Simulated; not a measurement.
## Is this Al₅GaAs₆ stable against decomposition?

Method: DFT PBE, scalar-relativistic, plane waves, PAW. Settings: cutoff 420 eV, Γ-centred meshes spaced at most about 0.3 Å⁻¹ (2π included), Gaussian smearing. No spin polarisation.

Energies over the elements count from the elements' standard structures at the same level, with no fitted energy shifts.

All energies are static (0 K, no zero-point motion). The reference form of As is held partly by dispersion forces, which this level lacks.

The competitors are the elements and 6 reference phases of this chemical system (from databases or known types: Al3Ga, AlAs, AlGa3, AlGaAs2, Ga3As, GaAs), relaxed at the same level; other known phases may be missing.

The candidate was reached from: Al and Ga ordered on zinc blende sites.

```
Al Ga As
1.0
     4.05417    0.00000    0.00000
     0.00000   12.15807    0.00000
     0.00000    0.00000    5.72935
Al Ga As
5 1 6
Direct
  0.00000 0.83308 0.00001
  0.00000 0.16692 0.00001
  0.50000 0.33346 0.49986
  0.00000 0.50000 0.00000
  0.50000 0.66655 0.49986
  0.50000 0.00000 0.50009
  0.50000 0.83278 0.75076
  0.00000 0.00000 0.24820
  0.50000 0.16722 0.75076
  0.00000 0.33348 0.25011
  0.50000 0.50000 0.75024
  0.00000 0.66652 0.25011
```

Question: Is it stable, and against what?

Answer: Too close to call. Its formation energy is -0.464 eV/atom. The lowest competing mixture at this composition is this:

| phase | space group | source | share of atoms | ΔE_f (eV/atom) |
| --- | --- | --- | --- | --- |
| AlAs | F-43m (No. 216) | COD | 0.8333 | -0.487 |
| GaAs | F-43m (No. 216) | COD | 0.1667 | -0.352 |

The mixture lies at -0.464 eV/atom, and the candidate lies level with it within the noise. The candidate matches no cell in the subsets of the Crystallography Open Database and the Materials Project at hand.
